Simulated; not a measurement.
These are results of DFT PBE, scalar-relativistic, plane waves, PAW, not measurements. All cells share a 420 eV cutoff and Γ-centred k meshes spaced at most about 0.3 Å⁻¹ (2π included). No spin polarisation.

All energies are static (0 K, no zero-point motion).

Two forms of Sc₃GaN₄ were relaxed alike.

A.

```
Sc Ga N
1.0
     3.15531    0.00000    0.00000
     0.00000    4.49951    0.00000
     0.00000    0.00000    6.25903
Sc Ga N
3 1 4
Direct
  0.00000 0.00000 0.00000
  0.50000 0.50000 0.25450
  0.50000 0.50000 0.74550
  0.00000 0.00000 0.50000
  0.00000 0.50000 0.00000
  0.50000 0.00000 0.25586
  0.00000 0.50000 0.50000
  0.50000 0.00000 0.74414
```

B.

```
Sc Ga N
1.0
     3.16379    0.00000    0.00000
     0.00000    3.16379    0.00000
     0.00000    0.00000    8.89728
Sc Ga N
3 1 4
Cartesian
  0.0000 0.0000 6.7305
  0.0000 0.0000 2.1667
  1.5819 1.5819 4.4486
  1.5819 1.5819 0.0000
  0.0000 0.0000 0.0000
  1.5819 1.5819 2.1816
  0.0000 0.0000 4.4486
  1.5819 1.5819 6.7157
```

Problem. Which arrangement of the elements on these sites is preferred, and by what margin?

Solution. They are level within the accuracy (2 meV/atom apart, with B the lower in these runs). The two share one framework of sites and differ in which element sits where. A has Sc and Ga ordered on rock salt sites, space group Pmmm (No. 47), 11.1 Å³/atom and a gap of 0.54 eV on its mesh; B has Sc and Ga ordered on rock salt sites, space group P4/mmm (No. 123), 11.1 Å³/atom and a gap of 0.28 eV. Counting N atoms around Ga and Sc (those within 1.25 times the shortest such distance or 1.15 times the sum of covalent radii), A and B both have Sc 6, Ga 6. Both come from invented guesses. Shaken at random and relaxed again, A came back.

Kohn–Sham gaps at this level usually fall short of measured ones. Cells without such a test can be saddle points.
